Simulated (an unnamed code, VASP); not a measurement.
# One calculation of SnO, two programs

INCAR

```
SYSTEM = SnO
PREC = Accurate
ENCUT = 600
EDIFF = 1E-7
ISMEAR = 0
SIGMA = 0.1
LREAL = .FALSE.
LASPH = .TRUE.
NELM = 100
ALGO = Normal
ISIF = 3
LWAVE = .FALSE.
LCHARG = .FALSE.
GGA = PE
IBRION = 2
NSW = 90
EDIFFG = -0.04
```

Contents of KPOINTS:

```
Automatic mesh
0
G
  6 6 6
  0 0 0
```

Contents of POSCAR:

```
SnO
1.0
    0.0000000000      2.5733001000      2.5733001000
    2.5733001000      0.0000000000      2.5733001000
    2.5733001000      2.5733001000      0.0000000000
Sn O
1 1
Direct
    0.7500000000      0.7500000000      0.7500000000
    0.0000000000      0.0000000000      0.0000000000
```

Input for the unnamed code:

```yaml
crystal:
  lattice:
    - [0.0, 2.5733001, 2.5733001]
    - [2.5733001, 0.0, 2.5733001]
    - [2.5733001, 2.5733001, 0.0]
  atoms:
    - { symbol: Sn, position: [0.75, 0.75, 0.75] }
    - { symbol: O, position: [0.0, 0.0, 0.0] }
basis:
  ecutwfc: 420
kpoints:
  mp_grid: { grid: [6, 6, 6] }
hamiltonian:
  xc: pbe
scf:
  occupations: { method: gaussian, width: 0.1 }
  lower_state_search: "off"
output:
  forces: true
  stress: true
  eigenvalues: true
relax:
  adjacent_minimum: "off"
  f_tol: 0.04
  max_steps: 70
  cell: { stress_tol: 0.4 }
```

Change from the starting cell: species swapped into the BeSe type (F-43m, No. 216).

Alike in both runs: task relaxation of cell and atoms; functional PBE; k mesh 6 × 6 × 6; occupations gaussian, width 0.1 eV; no spin polarisation.

```csv
,VASP,unnamed code
version,VASP 6.6.1,unnamed code
potentials or method,"VASP PAW PBE potentials, release 64 (Sn_d, O)","scalar-relativistic, plane waves, PAW"
plane-wave cutoff (eV),600,420
valence electrons in the cell,20,20
```

VASP gave:

- gap on the k mesh at the Fermi level, each at its own relaxed structure (eV): none
- relaxed volume (Å³/atom): 20.62
- relaxed cell length with the largest relative difference (Å): 3.878
- energy change over the relaxation (meV/atom): -159

Question: Which values does the unnamed code return?

Answer: gap on the k mesh at the Fermi level, each at its own relaxed structure (eV): none; relaxed volume (Å³/atom): 20.52; relaxed cell length with the largest relative difference (Å): 3.872; energy change over the relaxation (meV/atom): -157.

A gap of «none» marks a metal or a gap that the smearing closes.

Caveats: the volume moved by over 15 % (VASP).

Run times:

|  | unnamed code | VASP |
| --- | --- | --- |
| wall time | 6 s | not given |
| run on | 1 thread | 1 core |
| processor | Arm Neoverse V2 | AMD EPYC 7R43 (Zen 3) |
| launch command | `dft run input.yaml --threads 1 --pin off --max-ram 2048MiB --backend cpu --events-out ev --progress --plain --runs-dir out` | `mpirun -np 1 vasp_std > vasp.out` |

Each time is that of a single run on a host shared with other jobs, which can slow it. The unnamed code's time covers its whole relaxation, of 6 steps. The unnamed code was a development build.
